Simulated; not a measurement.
The calculation used an electronic-structure code, DFT PBE, scalar-relativistic, plane waves, PAW. Settings: cutoff 420 eV, Γ-centred meshes spaced at most about 0.3 Å⁻¹, and about 0.25 Å⁻¹ or finer for metals (2π included), Gaussian smearing. No spin polarisation.

These are static total energies at zero pressure.

Question: Order these relaxed structures of Mo3As by energy, lowest first, with the energy over the lowest of them.
A. Space group Fm-3m (No. 225), cubic, a = 6.270 Å. Mo on a site of symmetry m-3m has 8 Mo at 2.72 Å and 6 As at 3.14 Å; Mo on a site of symmetry -43m is surrounded by 4 As at 2.72 Å, 4 Mo at 2.72 Å and 6 Mo at 3.14 Å; around As lie 8 Mo at 2.72 Å and 6 Mo at 3.14 Å.
B. Space group P4/mmm (No. 123), tetragonal, a = 4.403 Å, c = 3.198 Å. Around Mo on a site of symmetry mmm lie 4 As at 2.72 Å, 4 Mo at 2.72 Å and 6 Mo at 3.11–3.20 Å; Mo on a site of symmetry 4/mmm has 8 Mo at 2.72 Å, 4 As at 3.11 Å and 2 Mo at 3.20 Å; As has 8 Mo at 2.72 Å, 4 Mo at 3.11 Å and 2 As at 3.20 Å.
C. Space group Pm-3n (No. 223), cubic, a = 4.960 Å. Mo has 2 Mo at 2.48 Å, 4 As at 2.77 Å and 8 Mo at 3.04 Å; As is surrounded by 12 Mo at 2.77 Å.

Answer: C (0 meV/atom), B (187 meV/atom), A (222 meV/atom). Forms: C A15 type, Pm-3n; B P4/mmm; A BiF3 (D0_3) type, Fm-3m. Counting Mo atoms around As (those within 1.25 times the shortest such distance or 1.15 times the sum of covalent radii; a plus sign parts nearer from farther groups): C has As 12; B has As 8+4; A has As 8+6. All come from invented guesses.

Cells relaxed within their symmetry can be saddle points. Some types were kept out of the candidates beforehand, so the set may lack a known form.
